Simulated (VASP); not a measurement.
# TiS (P-6m2) in VASP: a series of runs

The runs below take TiS through single point, with r2SCAN+U.

Program: VASP 6.6.1. These are calculated values, not measurements. Logs are shortened: lines on timing, memory, paths and dates and some standing lists are left out, and cuts for length are marked.

## 1. Starting point

Symmetry: P-6m2, No. 187, hexagonal system. Conventional cell: a = 3.609 Å, b = 3.609 Å, c = 3.522 Å, α = 90.00°, β = 90.00°, γ = 120.00°. Ti (site symmetry -6m2) is surrounded by 6 S at 2.73 Å. Around S (site symmetry -6m2) lie 6 Ti at 2.73 Å.

The cell comes from a database or a generator and needn't be the stable form of this composition.

## 2. Single point, r2SCAN+U, collinear spin, antiferromagnetic start

The input, INCAR:

```
SYSTEM = TiS
  PREC = Accurate
  ENCUT = 520
  EDIFF = 1E-6
  ISMEAR = 0
  SIGMA = 0.05
  LREAL = .False.
  LASPH = .True.
  NELM = 80
  ALGO = Normal
  ISIF = 2
  LWAVE = .False.
  LCHARG = .False.
  ISPIN = 2
  MAGMOM = 1 -1 0 0
  LORBIT = 11
  LMAXMIX = 4
  LDAU = .True.
  LDAUTYPE = 2
  LDAUL = 2 -1
  LDAUU = 8 0
  LDAUJ = 0 0
  LDAUPRINT = 1
  METAGGA = R2SCAN
  LMIXTAU = .True.
```

The input, KPOINTS:

```
Automatic mesh
0
Gamma
  6 6 6
  0 0 0
```

The input, POSCAR:

```
TiS
1.0
   -1.8043288800      3.1251893000      3.5218711900
    3.6086577700      0.0000000000      3.5218711900
    1.8043288900      3.1251893000      0.0000000000
Ti S
2 2
Direct
    0.0000000000      0.0000000000      0.0000000000
    0.5000000000      0.5000000000      0.5000000000
    0.0833333333      0.4166666667      0.2500000000
    0.5833333333      0.9166666667      0.7500000000
```

Potentials or basis: VASP PAW PBE potentials, release 64 (Ti_sv, S).

Launch:

```bash
cat potpaw_PBE.64/Ti_sv/POTCAR potpaw_PBE.64/S/POTCAR > POTCAR
mpirun -np 1 vasp_std > vasp.out
```

OUTCAR:

```text
SYSTEM = TiS
   PREC = Accurate
   ENCUT = 520
   EDIFF = 1E-6
   ISMEAR = 0
   LREAL = .False.
   LASPH = .True.
   NELM = 80
   ISIF = 2
   ISPIN = 2
   LORBIT = 11
   METAGGA = R2SCAN

 ion  position               nearest neighbor table
   1  0.000  0.000  0.000-   4 2.73   3 2.73   3 2.73   4 2.73   3 2.73   4 2.73
   2  0.500  0.500  0.500-   3 2.73   4 2.73   4 2.73   3 2.73   3 2.73   4 2.73
   3  0.083  0.417  0.250-   2 2.73   1 2.73   1 2.73   2 2.73   2 2.73   1 2.73
   4  0.583  0.917  0.750-   1 2.73   2 2.73   2 2.73   1 2.73   1 2.73   2 2.73

  LATTYP: Found a body centered orthorhombic cell.
 ALAT       =     3.6086577704
 B/A-ratio  =     1.7320508058
 C/A-ratio  =     1.9519009083

  Lattice vectors:

 A1 = (   1.8043288800,  -3.1251893000,  -3.5218711900)
 A2 = (  -1.8043288800,   3.1251893000,  -3.5218711900)
 A3 = (   3.6086577700,   0.0000000000,   3.5218711900)

Analysis of symmetry for initial positions (statically):
=====================================================================
 Subroutine PRICEL returns following result:

  LATTYP: Found a hexagonal cell.
 ALAT       =     3.6086577704
 C/A-ratio  =     0.9759504542
[... 12 lines left out ...]
 Subroutine GETGRP returns: Found  4 space group operations
 (whereof  4 operations were pure point group operations)
 out of a pool of  8 trial point group operations.

The static configuration has the point symmetry C_2v.

Analysis of symmetry for dynamics (positions and initial velocities):
=====================================================================
 Subroutine PRICEL returns following result:

  LATTYP: Found a hexagonal cell.
 ALAT       =     3.6086577704
 C/A-ratio  =     0.9759504542
[... 12 lines left out ...]
 Subroutine GETGRP returns: Found  4 space group operations
 (whereof  4 operations were pure point group operations)
 out of a pool of  8 trial point group operations.

The dynamic configuration has the point symmetry C_2v.

Analysis of structural, dynamic, and magnetic symmetry:
=====================================================================
 Subroutine PRICEL returns following result:

  LATTYP: Found a hexagonal cell.
 ALAT       =     3.6086577704
 C/A-ratio  =     0.9759504542
[... 12 lines left out ...]
 Subroutine GETGRP returns: Found  4 space group operations
 (whereof  4 operations were pure point group operations)
 out of a pool of  8 trial point group operations.

The overall configuration has the point symmetry C_2v.

 Subroutine INISYM returns: Found  4 space group operations
 (whereof  4 operations are pure point group operations),
 and found     2 'primitive' translations

----------------------------------------------------------------------------------------

                                     Primitive cell

  volume of cell :      39.7187

  direct lattice vectors                    reciprocal lattice vectors
     1.804328890  3.125189300  0.000000000     0.000000000  0.319980617  0.000000000
    -3.608657770  0.000000000  0.000000000    -0.277111343  0.159990309  0.000000000
     0.000000000  0.000000000  3.521871190     0.000000000  0.000000000  0.283939970

  length of vectors
     3.608657770  3.608657770  3.521871190     0.319980617  0.319980617  0.283939970

  position of ions in fractional coordinates (direct lattice)
     0.000000000  0.000000000  0.000000000
     0.333333333  0.666666667  0.500000000

  ion indices of the primitive-cell ions
   primitive index   ion index
                 1           1
                 2           3

[... 139 lines left out ...]
  o =  0.0136  v =  0.0000  0.0000  0.0000  0.0000  0.0000  0.8660 -0.0000 -0.0057  0.0000 -0.5000      0.0000  0.0000  0.0000  0.0000  0.0000  0.0000  0.0000  0.0000  0.0000  0.0000
  o =  0.0156  v =  0.0000  0.0000  0.0000  0.0000  0.0000 -0.5000 -0.0000  0.0000  0.0000 -0.8660      0.0000  0.0000  0.0000  0.0000  0.0000  0.0000  0.0000  0.0000  0.0000  0.0000
  o =  0.0186  v = -0.5000  0.0000 -0.0000  0.0000 -0.8660  0.0000  0.0000  0.0000  0.0000  0.0000      0.0000  0.0000  0.0000  0.0000  0.0000  0.0000  0.0000  0.0000  0.0000  0.0000
  o =  0.0337  v =  0.0000  0.0000  0.0000  0.0000  0.0000 -0.0000 -0.5000 -0.0000  0.8660  0.0000      0.0000  0.0000  0.0000  0.0000  0.0000  0.0000  0.0000  0.0000  0.0000  0.0000
  o =  0.0342  v =  0.0000  0.0000  0.0000  0.0000  0.0000 -0.0000 -0.8660 -0.0000 -0.5000  0.0000      0.0000  0.0000  0.0000  0.0000  0.0000  0.0000  0.0000  0.0000  0.0000  0.0000
  o =  0.0415  v =  0.0000  0.8660 -0.0000  0.5000  0.0000  0.0000  0.0000  0.0000  0.0000  0.0000      0.0000  0.0000  0.0000  0.0000  0.0000  0.0000  0.0000  0.0000  0.0000  0.0000
  o =  0.0439  v =  0.0000  0.5000  0.0000 -0.8660  0.0000  0.0000  0.0000  0.0000  0.0000  0.0000      0.0000  0.0000  0.0000  0.0000  0.0000  0.0000  0.0000  0.0000  0.0000  0.0000
  o =  0.8552  v =  0.5418 -0.0000  0.7801  0.0000 -0.3128  0.0000  0.0000  0.0000  0.0000  0.0000      0.0000  0.0000  0.0000  0.0000  0.0000  0.0000  0.0000  0.0000  0.0000  0.0000
  o =  0.8668  v =  0.6756 -0.0000 -0.6256 -0.0000 -0.3901  0.0000  0.0000  0.0000  0.0000  0.0000      0.0000  0.0000  0.0000  0.0000  0.0000  0.0000  0.0000  0.0000  0.0000  0.0000

atom =   2  type =  1  l = 2

 onsite density matrix

spin component  1

  0.0141  0.0000 -0.0000 -0.0000  0.0008
  0.0000  0.0341  0.0000  0.0002  0.0000
 -0.0000  0.0000  0.0089 -0.0000  0.0000
 -0.0000  0.0002 -0.0000  0.0338  0.0000
  0.0008  0.0000  0.0000  0.0000  0.0151

spin component  2

  0.6514  0.0000 -0.0049 -0.0000 -0.3653
  0.0000  0.0421  0.0000 -0.0010  0.0000
 -0.0049  0.0000  0.8597  0.0000  0.0028
 -0.0000 -0.0010  0.0000  0.0433  0.0000
 -0.3653  0.0000  0.0028  0.0000  0.2295

 occupancies and eigenvectors

  o =  0.0089  v = -0.0049  0.0000 -1.0000 -0.0000  0.0028  0.0000  0.0000  0.0000  0.0000  0.0000      0.0000  0.0000  0.0000  0.0000  0.0000  0.0000  0.0000  0.0000  0.0000  0.0000
  o =  0.0136  v =  0.8660 -0.0000 -0.0057  0.0000 -0.5000  0.0000  0.0000  0.0000  0.0000  0.0000      0.0000  0.0000  0.0000  0.0000  0.0000  0.0000  0.0000  0.0000  0.0000  0.0000
  o =  0.0156  v = -0.5000 -0.0000  0.0000  0.0000 -0.8660  0.0000  0.0000  0.0000  0.0000  0.0000      0.0000  0.0000  0.0000  0.0000  0.0000  0.0000  0.0000  0.0000  0.0000  0.0000
  o =  0.0186  v =  0.0000  0.0000  0.0000  0.0000  0.0000 -0.5000  0.0000 -0.0000  0.0000 -0.8660      0.0000  0.0000  0.0000  0.0000  0.0000  0.0000  0.0000  0.0000  0.0000  0.0000
  o =  0.0337  v = -0.0000 -0.5000 -0.0000  0.8660  0.0000  0.0000  0.0000  0.0000  0.0000  0.0000      0.0000  0.0000  0.0000  0.0000  0.0000  0.0000  0.0000  0.0000  0.0000  0.0000
  o =  0.0342  v = -0.0000 -0.8660 -0.0000 -0.5000  0.0000  0.0000  0.0000  0.0000  0.0000  0.0000      0.0000  0.0000  0.0000  0.0000  0.0000  0.0000  0.0000  0.0000  0.0000  0.0000
  o =  0.0415  v =  0.0000  0.0000  0.0000  0.0000  0.0000  0.0000  0.8660 -0.0000  0.5000  0.0000      0.0000  0.0000  0.0000  0.0000  0.0000  0.0000  0.0000  0.0000  0.0000  0.0000
  o =  0.0439  v =  0.0000  0.0000  0.0000  0.0000  0.0000  0.0000  0.5000  0.0000 -0.8660  0.0000      0.0000  0.0000  0.0000  0.0000  0.0000  0.0000  0.0000  0.0000  0.0000  0.0000
  o =  0.8552  v =  0.0000  0.0000  0.0000  0.0000  0.0000  0.5418 -0.0000  0.7801  0.0000 -0.3128      0.0000  0.0000  0.0000  0.0000  0.0000  0.0000  0.0000  0.0000  0.0000  0.0000
  o =  0.8668  v =  0.0000  0.0000  0.0000  0.0000  0.0000  0.6756 -0.0000 -0.6256 -0.0000 -0.3901      0.0000  0.0000  0.0000  0.0000  0.0000  0.0000  0.0000  0.0000  0.0000  0.0000

 number of electron      35.9999999 magnetization      -0.0000000

 Free energy of the ion-electron system (eV)
  ---------------------------------------------------
  ext. energy  EPLUGINS =         0.00000000
  ---------------------------------------------------
  free energy    TOTEN  =       -41.39295749 eV

  energy without entropy =      -41.39295749  energy(sigma->0) =      -41.39295749

 E-fermi :   5.9354     XC(G=0): -10.6282

 val. band max:        5.7056003701   @ k =   0.0000   0.0000   0.0000
 cond. band min:       7.7365351481   @ k =   0.5000   0.0000   0.5000
 fundamental gap:      2.0309347780
 Fermi energy:         5.9353820036

 spin component 1

 k-point     1 :       0.0000    0.0000    0.0000
  band No.  band energies     occupation
      1     -53.1448      1.00000
      2     -51.2636      1.00000
      3     -28.5232      1.00000
      4     -28.4918      1.00000
      5     -28.4380      1.00000
      6     -26.5712      1.00000
[... 1193 lines left out ...]
     21      10.7555      0.00000
     22      11.3749      0.00000

 [... further k-points ...]

------------------------ aborting loop because EDIFF is reached ----------------------------------------

  FORCE on cell =-STRESS in cart. coord.  units (eV):
  Direction    XX          YY          ZZ          XY          YZ          ZX
  --------------------------------------------------------------------------------------
  -------------------------------------------------------------------------------------
  Total        2.7413331      2.6758265     -1.7810418     -0.0567304      0.0000000      0.0000000
  in kB       55.2900402     53.9688351    -35.9218925     -1.1441970      0.0000000      0.0000000
  external PRESSURE =      24.4456609 kB  Pullay stress =       0.0000000 kB

 VOLUME and BASIS-vectors are now :
 -----------------------------------------------------------------------------
  energy-cutoff  :      520.00
  volume of cell :       79.44
      direct lattice vectors                 reciprocal lattice vectors
    -1.804328880  3.125189300  3.521871190    -0.138555671  0.079995154  0.141969985
     3.608657770  0.000000000  3.521871190     0.138555671 -0.079995154  0.141969985
     1.804328890  3.125189300  0.000000000     0.138555671  0.239985462 -0.141969985

 POSITION                                       TOTAL-FORCE (eV/Angst)
 -----------------------------------------------------------------------------------
      0.00000      0.00000      0.00000        -0.138968      0.080233      0.000000
      1.80433      3.12519      3.52187        -0.138968      0.080233      0.000000
      1.80433      1.04173      1.76094         0.138968     -0.080233      0.000000
      3.60866      4.16692      5.28281         0.138968     -0.080233      0.000000
 -----------------------------------------------------------------------------------
    total drift:                                0.016375     -0.009454      0.000000

  FREE ENERGIE OF THE ION-ELECTRON SYSTEM (eV)
  ---------------------------------------------------
  free  energy   TOTEN  =       -41.3929574852 eV

  energy  without entropy=      -41.3929574852  energy(sigma->0) =      -41.39295749

 total charge

# of ion       s       p       d       tot
------------------------------------------
    1        2.105   6.044   1.917  10.066
    2        2.105   6.044   1.917  10.066
    3        1.304   2.523   0.000   3.827
    4        1.304   2.523   0.000   3.827
--------------------------------------------------
tot          6.817  17.134   3.835  27.786

 magnetization (x)

# of ion       s       p       d       tot
------------------------------------------
    1        0.020   0.014   1.710   1.745
    2       -0.020  -0.014  -1.710  -1.745
    3        0.000   0.000   0.000   0.000
    4        0.000   0.000   0.000   0.000
--------------------------------------------------
tot          0.000   0.000  -0.000  -0.000
```

It took 6.5 min on 1 thread of Intel Xeon 6975P-C (Granite Rapids), shared host; peak memory 0.33 GiB.

Results:

- Free energy: -41.3930 eV
- Pressure: 2.4 GPa
- Largest force: 0.160 eV/Å
- Band gap on the k mesh: 2.03 eV
- Net moment: 0.00 μB per cell
- Site moments: Ti +1.75, -1.75; S +0.00 μB
- Valence electrons inside the program's atomic spheres: Ti 10.07; S 3.83

Forces on the atoms (eV/Å):
```
Ti  -0.139  0.080  0.000
Ti  -0.139  0.080  0.000
S    0.139 -0.080  0.000
S    0.139 -0.080  0.000
```

Eigenvalues of the final occupation matrices:
| site | spin | trace | eigenvalues |
| --- | --- | --- | --- |
| site 1 d | 1 | 1.83 | 0.02 0.04 0.04 0.86 0.87 |
| site 1 d | 2 | 0.11 | 0.01 0.01 0.02 0.03 0.03 |
| site 2 d | 1 | 0.11 | 0.01 0.01 0.02 0.03 0.03 |
| site 2 d | 2 | 1.83 | 0.02 0.04 0.04 0.86 0.87 |

Caveat: the PAW data sets were made with another functional, which shifts forces and pressure a little. The state reached can hang on the start; a lower one may exist.

## 3. Single point, r2SCAN+U, collinear spin, ferromagnetic start

The input, INCAR:

```
SYSTEM = TiS
ALGO = Normal
EDIFF = 1E-7
ENCUT = 520
ISIF = 2
ISMEAR = 0
ISPIN = 2
LASPH = .True.
LCHARG = .False.
LDAU = .True.
LDAUJ = 0 0
LDAUL = 2 -1
LDAUPRINT = 1
LDAUTYPE = 2
LDAUU = 8 0
LMAXMIX = 4
LMIXTAU = .True.
LORBIT = 11
LREAL = .False.
LWAVE = .False.
MAGMOM = 1 0
METAGGA = R2SCAN
NBANDS = 20
NELM = 100
NUPDOWN = 1
PREC = Accurate
SIGMA = 0.05
```

The input, KPOINTS:

```
k-points
0
Gamma
  6 6 5
  0 0 0
```

The input, POSCAR:

```
TiS
1.0
    3.6086577700      0.0000000000      0.0000000000
   -1.8043288800      3.1251893000      0.0000000000
    0.0000000000      0.0000000000      3.5218711900
Ti S
1 1
Direct
    0.0000000000      0.0000000000      0.0000000000
    0.6666666667      0.3333333333      0.5000000000
```

Potentials or basis: VASP PAW PBE potentials, release 64 (Ti_sv, S).

Launch:

```bash
cat potpaw_PBE.64/Ti_sv/POTCAR potpaw_PBE.64/S/POTCAR > POTCAR
mpirun -np 1 vasp_std > vasp.out
```

It took 86 s on 1 thread of Intel Xeon 6975P-C (Granite Rapids), shared host; peak memory 0.19 GiB.

It converged, with:

```
Free energy                                           : -18.4908 eV
Pressure                                              : -7.0 GPa
Net moment                                            : 1.00 μB per cell
Site moments                                          : Ti +0.99; S -0.08 μB
Valence electrons inside the program's atomic spheres : Ti 9.93; S 3.77
```

Stress tensor (GPa, compression positive):
```
 -4.96   0.00   0.00
  0.00  -4.96   0.00
  0.00   0.00 -11.10
```

Eigenvalues of the final occupation matrices:
| site | spin | trace | eigenvalues |
| --- | --- | --- | --- |
| site 1 d | 1 | 1.37 | 0.03 0.06 0.06 0.62 0.62 |
| site 1 d | 2 | 0.40 | 0.02 0.02 0.04 0.04 0.27 |

Caveat: the PAW data sets were made with another functional, which shifts forces and pressure a little; the total moment is fixed, so each spin has its own Fermi level.
